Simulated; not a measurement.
An input:

```yaml
crystal:
  lattice:
    - [5.7138984743, 0.0, 0.0]
    - [-2.8569492371, 4.9483812334, 0.0]
    - [0.0, 0.0, 3.5026197647]
  atoms:
    - { symbol: "Y", position: [0.0, 0.0, 0.0] }
    - { symbol: "Y", position: [0.3333333333, 0.6666666667, 0.5] }
    - { symbol: "Y", position: [0.6666666667, 0.3333333333, 0.5] }
hamiltonian:
  xc: r2scan
  pseudopotentials:
    kind: paw
    paw:
      "Y": "pseudopotentials/Y.paw"
basis:
  ecutwfc: 500
  fft_grid_basis: typed
kpoints:
  mp_grid: { grid: [7, 7, 9], shift: [0, 0, 0] }
magnetization:
  spin_polarized: false
scf:
  occupations: { method: fermi_dirac, width: 0.1 }
relax:
  max_steps: 60
  f_tol: 0.01
  cell: {}
```

Output

```
Engine: dft, x86_64-unknown-linux-gnu
Pseudopotentials: kind: paw
Pseudopotential: Y, paw, valence charge 11, recommended cutoff 500 eV (meta_gga) 
Functional definition: r2SCAN
  parameter k0 = 0.174
  parameter k1 = 0.065
  parameter a1 = 4.9479
  exchange = r2scan_x(k0 = k0, k1 = k1, a1 = a1)
  correlation = r2scan_c
Crystal: 3 atoms, lattice volume = 99.035 Å³
Basis set: ecut = 500 eV, 2581 PW (Γ), exchange–correlation on 180×180×108 points (64 copies of the dense FFT grid, shifted against one another)
Bands: 21, of which v1, the nominal top of the filled ones, is band 17 counted from 1 (16 counted from 0)
Symmetry: 24 space group operations
Space group: P6/mmm (ITA 191), of the structure as read, at distance tolerance 4.6e-5 Å
k-points: 40 of 441
Non-local potential: Y, projectors of the file, l = 0: 3, l = 1: 2, l = 2: 2, l = 3: 1
PAW form: soft (Blöchl's): semilocal exchange-correlation on the pseudo side does not see the compensation charge
PAW frozen core: Y, regenerated for the run's functional (the file was generated under x = pbe(κ = 0.804, μ = 0.2195149727645171), c = pbe(β = 0.06672455060314922))
PAW one-centre angular grid: Y, 590 points (default); XC on 160 Gauss nodes
Initial density: superposition of atomic densities (neutral atoms: chi_scale 0, normalization atom), corrected by the library's trained network
Initial wavefunctions: pseudopotential atomic-orbital guess
Functional: x = r2scan, c = r2scan; τ floored in thin density (d = 2e-4 eV/Å³)
SCF iter   1: F=—  HF=-11578.981169 eV  |F-HF|=—  |Δ(HF+E_count)|=         —  Δρ=5.61e-3  dr2=3.07e-2  dr2_τ=5.65e-3  ethr=1.77e-3  ⟨swp⟩=4.4  Hψ=3421  notcnv=0
SCF iter   2: F=—  HF=-11579.060547 eV  |F-HF|=—  |Δ(HF+E_count)|=   7.94e-2  Δρ=3.83e-3  dr2=1.60e-2  dr2_τ=2.71e-4  ethr=9.29e-5  ⟨swp⟩=2.0  Hψ=1873  notcnv=0
SCF iter   3: F=—  HF=-11579.062321 eV  |F-HF|=—  |Δ(HF+E_count)|=   1.77e-3  Δρ=7.26e-4  dr2=7.76e-4  dr2_τ=1.17e-4  ethr=4.84e-5  ⟨swp⟩=2.0  Hψ=1368  notcnv=0
SCF iter   4: F=—  HF=-11579.062591 eV  |F-HF|=—  |Δ(HF+E_count)|=   2.70e-4  Δρ=2.64e-4  dr2=7.89e-5  dr2_τ=1.12e-5  ethr=2.35e-6  ⟨swp⟩=2.0  Hψ=1045  notcnv=0
SCF iter   5: F=—  HF=-11579.062594 eV  |F-HF|=—  |Δ(HF+E_count)|=   3.65e-6  Δρ=9.57e-5  dr2=1.16e-5  dr2_τ=3.85e-7  ethr=2.39e-7  ⟨swp⟩=1.8  Hψ=1106  notcnv=0
SCF iter   6: F=—  HF=-11579.062596 eV  |F-HF|=—  |Δ(HF+E_count)|=   1.39e-6  Δρ=1.99e-5  dr2=5.12e-7  dr2_τ=1.47e-8  ethr=3.53e-8  ⟨swp⟩=2.0  Hψ=1411  notcnv=0
SCF iter   7: F=-11579.062596 eV  HF=-11579.062596 eV  |F-HF|=1.44e-9  |Δ(HF+E_count)|=   1.29e-7  Δρ=3.35e-6  dr2=1.66e-8  dr2_τ=2.67e-10  ethr=3.03e-10  ⟨swp⟩=4.0  Hψ=2864  notcnv=0
...
Initial wavefunctions: pseudopotential atomic-orbital guess (no wavefunctions were taken with the density)
iter 1 solved again at ethr=8.35e-9 eV; its pass at ethr=3.10e-3 eV (dr2=2.75e-6 eV) is discarded
SCF iter   1: F=—  HF=-11579.066020 eV  |F-HF|=—  |Δ(HF+E_count)|=         —  Δρ=2.13e-5  dr2=1.15e-7  dr2_τ=3.71e-7  ethr=8.35e-9  ⟨swp⟩=4.2  Hψ=6160  notcnv=0
SCF iter   2: F=—  HF=-11579.066020 eV  |F-HF|=—  |Δ(HF+E_count)|=   6.76e-7  Δρ=1.15e-5  dr2=4.92e-8  dr2_τ=2.41e-8  ethr=3.47e-10  ⟨swp⟩=2.7  Hψ=1459  notcnv=0
SCF iter   3: F=—  HF=-11579.066020 eV  |F-HF|=—  |Δ(HF+E_count)|=   4.81e-8  Δρ=1.39e-6  dr2=1.91e-9  dr2_τ=2.95e-10  ethr=1.49e-10  ⟨swp⟩=2.2  Hψ=1380  notcnv=0
SCF iter   4: F=—  HF=-11579.066020 eV  |F-HF|=—  |Δ(HF+E_count)|=   1.52e-9  Δρ=3.86e-7  dr2=1.44e-10  dr2_τ=1.90e-11  ethr=5.79e-12  ⟨swp⟩=2.7  Hψ=1541  notcnv=0
SCF iter   5: F=-11579.066020 eV  HF=-11579.066020 eV  |F-HF|=1.46e-11  |Δ(HF+E_count)|=  8.91e-11  Δρ=6.83e-8  dr2=2.97e-12  dr2_τ=1.27e-12  ethr=1.00e-12  ⟨swp⟩=5.7  Hψ=3688  notcnv=0
SCF 4 converged in 5 iterations: F = -11579.066020 eV  dr2 = 2.97e-12
relax step   4: F+E_penalty+E_count = -11579.06602025 eV  Δ(F+E_penalty+E_count) = -3.714e-5 eV  max|allowed force component| = 8.789e-17 eV/Å  Δτ_max = 0.0000 Å  P = +0.015 GPa  Ω = 99.264 Å³  stress off target by 1.95e-2 GPa  SCF on the basis re-selected at this cell (its energy is not comparable with the rows above)  (5 SCF iters)
basis re-selected at this cell: Δ(F+E_penalty+E_count) = -3.714e-5 eV, ΔP = +0.000 GPa vs the last step (what re-selecting the basis moved, of the pressure what is left beyond the Pulay correction that the steps carried, after the strain that the cell walked since its last selection, with what the two solves' SCF thresholds leave and, on support functions, any second-order correction that the steps lacked; it is no measure of the basis error at this ecutwfc). This SCF's stress stands 1.95e-2 GPa from its target on what of the cell is left free (relax.cell.stress_tol is 5.00e-2 GPa) and its largest allowed force component is 8.79e-17 eV/Å (relax.f_tol is 1.00e-2 eV/Å): within both
SCF converged after 5 iterations
Free energy (F): -11579.066020 eV
Harris-Foulkes:  -11579.066020 eV  (|F-HF|=1.46e-11)
Internal energy: -11578.889971 eV  (E = F + TS)
E sigma→0 (E₀):  -11578.977996 eV
Entropy (-TS):   -0.176049 eV (-58.683 meV/atom)
Fermi energy:    9.236101 eV
--- Per-component energies (eV) ---
  E_band       = -394.481335
  E_kinetic    = 911.606586
  E_local      = -1852.000732  (includes V_loc(G=0)·N_el)
  E_nonlocal   = 149.565557
  E_hartree    = 586.008875
  E_xc         = -501.864244
  E_vxc        = -663.134698  (∫ρ·V_xc dr)
  E_paw        = -8524.958178  (= ΣΔE_a)
  E_vpaw       = -148.817706  (= ΣTr[D̂ρ^β])
  E_aug_tail   = 0.000010  (compensation charges beyond the density's cutoff)
  E_vtau       = 36.281900  (kinetic-family band-sum trace: ∫τ·v_τ [+ j·A + Jᵃ·Aᵃ] dr)
  E_ewald      = -2346.785985
  E_core_change = -0.461860  (= ΣΔE_core)
  E_smearing   = -0.176049  (= −TS)
  E_closure    = -0.000000  (closes the sum)
  Σ components = -11579.066020   (vs F -11579.066020, Δ=0.00e0)
--- Forces (eV/Å), atoms counted from 1 ---
  atom   1  Y      0.00000000    -0.00000000     0.00000000
  atom   2  Y      0.00000000     0.00000000    -0.00000000
  atom   3  Y     -0.00000000    -0.00000000     0.00000000
  max |Σ_I F_I| component: 1.85e-17 eV/Å
--- Stress (GPa, compression-positive) ---
        0.019533       0.000000      -0.000000
       -0.000000       0.019533      -0.000000
       -0.000000      -0.000000       0.005658
  P = ⅓ Tr σ = 0.0149 GPa (0.149 kbar)
--- Relaxed structure (3 steps of the walk, 3 accepted, 1 SCFs on fresh bases) ---
  F+E_penalty+E_count = -11579.06602025 eV   max|allowed force component| = 8.789e-17 eV/Å   (the final SCF, on the basis selected at the relaxed cell)
  cell:  # Å, volume = 99.2638 Å³
    - [5.685164173793315, -2.872235245330715e-11, 7.864772278501259e-19]
    - [-2.8425820868717833, 4.923496599204542, -3.9323861392162463e-19]
    - [4.821105406652708e-19, -1.944058493635006e-33, 3.5462886851297575]
  atoms:
    - { symbol: Y, position: [4.94107431213192e-35, 1.0811223203861449e-35, 1.1591269220898192e-69] }
    - { symbol: Y, position: [0.3333333333333333, 0.6666666666666666, 0.5] }
    - { symbol: Y, position: [0.6666666666666665, 0.3333333333333333, 0.5] }
```

Command:

```sh
dft run input.yaml --threads 1 --pin off --max-ram 3584MiB --backend cpu --events-out ev --progress --plain --runs-dir out
```

On 1 thread of Intel(R) Xeon(R) Platinum 8259CL CPU @ 2.50GHz (Skylake/Cascade Lake) (shared host) this took about 55 s of wall time and 55 s of CPU time.
